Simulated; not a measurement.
The calculation used DFT PBE, scalar-relativistic, plane waves, PAW. Settings: cutoff 420 eV, Γ-centred meshes spaced at most about 0.3 Å⁻¹, and about 0.25 Å⁻¹ or finer for metals (2π included), Gaussian smearing. Spin is collinear in cells that carry moments; the others ran without spin or lost their moments.

All energies are static (0 K, no zero-point motion).

Compare these two cells of TaO₅, each relaxed at this level.

A. (no moments)

```xyz
6
Lattice="3.6638 0.0000 0.0000 -1.8319 3.1729 0.0000 0.0000 0.0000 5.2457" Properties=species:S:1:pos:R:3 pbc="T T T"
Ta    0.0000    0.0000    0.0000
O     1.8319    0.0000    2.6228
O     0.9159    1.5865    2.6228
O    -0.9159    1.5865    2.6228
O     0.0000    2.1153    0.0000
O     1.8319    1.0576    0.0000
```

B. (parallel moments up to 0.6 μB)

```xyz
6
Lattice="2.9669 0.0000 0.0000 -1.4834 2.5694 0.0000 0.0000 0.0000 10.9385" Properties=species:S:1:pos:R:3 pbc="T T T"
Ta    1.4834    0.8565    0.0000
O     0.0000    0.0000    9.7523
O     0.0000    0.0000    1.1862
O     1.4834    0.8565    6.4672
O     0.0000    0.0000    5.4692
O     1.4834    0.8565    4.4713
```

Question: Which is lower in energy, and by how much?

Answer: B is lower, by 23 meV/atom. A has space group P6/mmm (No. 191), 10.2 Å³/atom and no gap on its mesh; B has space group P-6m2 (No. 187), 13.9 Å³/atom and no gap. Counting O atoms around Ta (those within 1.25 times the shortest such distance or 1.15 times the sum of covalent radii, 1.27 where that leaves under three), A and B both have Ta 6. Their magnetic states differ too, which can make part of the margin. Both come from invented guesses.

For metals, differences of a few meV/atom aren't resolved. No dispersion correction is applied, so the spacing and binding between layers, chains or molecules are poorly described (P6/mmm, P-6m2), and this can change margins and order among such cells. These runs have no spin–orbit coupling, which can matter for Ta. In P6/mmm an odd number of electrons in the primitive cell allows no gap without spin; a larger cell or a magnetic state could open one. A magnetic state wasn't ruled out in cells without spin, among them P6/mmm. Another magnetic order may lie lower. Cells relaxed within their symmetry can be saddle points.
